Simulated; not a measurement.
Run, LuPt

The input, for the program (plane waves, PAW):

```yaml
crystal:
  lattice:
    - [3.508319, 0.08139, 0.126645]
    - [0.08139, 3.482133, 0.059515]
    - [0.126645, 0.059515, 3.380399]
  atoms:
    - { symbol: Pt, position: [0.503667, 0.464133, 0.503445] }
    - { symbol: Lu, position: [0.024934, 0.94243, 0.948629] }
kpoints:
  mp_grid: { grid: [5, 5, 5], shift: [0.0, 0.5, 0.0] }
magnetization:
  spin_polarized: false
scf:
  occupations: { method: fermi_dirac }
  lower_state_search: "off"
  max_iter: 200
hamiltonian:
  pseudopotentials: { kind: paw }
  xc: r2scan
basis:
  ecutwfc: 500
  fft_grid_basis: typed
output:
  forces: true
  stress: true
  eigenvalues: true
  bader: true
  populations: true
  elf: true
  write_potential: true
  volumetric_format: npy
  dos:
    e_range: [-12, 8]
    de: 0.05
    projected: { site_lists: { Lu: [Lu], Pt: [Pt] } }
checkpoint:
  read: saved_state
```

The saved state is an earlier solution for the same cell, perhaps on another mesh. 

Parts of the output:

```
Lu: projections on atomic orbitals take those of the free atom [Kr 4d10] 4f14 5s2 5p6 5d1 6s2, of charge +0.00 (hamiltonian.pseudopotentials.projection_atoms); the dataset's partial waves leave at most 5.1e-5 of an orbital's norm unspanned inside its sphere
Pseudopotentials: kind: paw
Pseudopotential: Pt, paw, valence charge 18, recommended cutoff 500 eV (meta_gga), Pt.paw
Pseudopotential: Lu, paw, valence charge 25, recommended cutoff 500 eV (meta_gga), Lu.paw
Functional definition: r2SCAN
  exchange = r2scan_x(k0 = k0, k1 = k1, a1 = a1)
  correlation = r2scan_c
Crystal: 2 atoms, lattice volume = 41.207 Å³
Basis set: ecut = 500 eV, 1049 PW (Γ), exchange–correlation on 108×108×100 points (64 copies of the dense FFT grid, shifted against one another)
Bands: 26, of which v1, the nominal top of the filled ones, is band 22 counted from 1 (21 counted from 0)
Symmetry: 1 space group operations
Space group: P1 (ITA 1), of the structure as read, at distance tolerance 3.5e-5 Å
k-points: 63 of 125 (time reversal used)
Initial density: read from a saved state, or passed on in memory by an earlier SCF of this step, an earlier step, the calling program or the single point that the run made first
Functional: x = r2scan, c = r2scan; τ floored in thin density (d = 2e-4 eV/Å³)
SCF iter   1: F=-27283.0019 eV  Δρ=1.13e-3  dr2=2.12e-4  dr2_τ=1.61e-3
SCF iter   2: F=-27283.0022 eV  Δρ=6.37e-4  dr2=7.66e-5  dr2_τ=3.04e-5
SCF iter   3: F=-27283.0022 eV  Δρ=1.60e-4  dr2=1.07e-5  dr2_τ=1.92e-6
SCF iter   4: F=-27283.0022 eV  Δρ=8.47e-5  dr2=1.80e-6  dr2_τ=3.80e-7
SCF iter   5: F=-27283.0022 eV  Δρ=2.58e-5  dr2=2.10e-7  dr2_τ=4.68e-8
SCF iter   6: F=-27283.0022 eV  Δρ=1.56e-5  dr2=8.13e-8  dr2_τ=1.10e-8
SCF iter   7: F=-27283.0022 eV  Δρ=9.57e-6  dr2=2.81e-8  dr2_τ=5.21e-9
Free energy (F): -27283.0022 eV
Harris-Foulkes:  -27283.0022 eV  (|F-HF|=2.76e-8)
Internal energy: -27282.9614 eV  (E = F + TS)
E sigma→0 (E₀):  -27282.9818 eV
Entropy (-TS):   -0.0408 eV (-20.407 meV/atom)
Fermi energy:    18.3805 eV
--- Per-component energies (eV) ---
  E_band       = -137.0629
  E_kinetic    = 1059.0342
  E_local      = -7937.9634  (includes V_loc(G=0)·N_el)
  E_nonlocal   = 771.6574
  E_hartree    = 3250.8092
  E_xc         = -465.9845
  E_vxc        = -632.4220  (∫ρ·V_xc dr)
  E_paw        = -16864.2294  (= ΣΔE_a)
  E_vpaw       = 62.7767  (= ΣTr[D̂ρ^β])
  E_aug_tail   = 0.0002  (compensation charges beyond the density's cutoff)
  E_vtau       = 38.2337  (kinetic-family band-sum trace: ∫τ·v_τ [+ j·A + Jᵃ·Aᵃ] dr)
  E_ewald      = -7096.7310
  E_core_change = 0.4460  (= ΣΔE_core)
  E_smearing   = -0.0408  (= −TS)
--- Forces (eV/Å), atoms counted from 1 ---
  atom   1  Pt     0.4514    -0.2547    -0.5913
  atom   2  Lu    -0.4515     0.2547     0.5913
--- Stress (GPa, compression-positive) ---
       -1.5149      -2.0660      -3.5089
       -2.0660      -3.8152      -0.0110
       -3.5089      -0.0110      -3.0314
  P = ⅓ Tr σ = -2.7872 GPa (-27.872 kbar)
```

Origin: a cell with some sites substituted, so it need not be a known compound. Caveats: the k mesh is coarse if the cell is a metal.

The run behind this (2 atoms in its input) took 12 s of wall time on 2 threads (processor not recorded). The program was a development build.
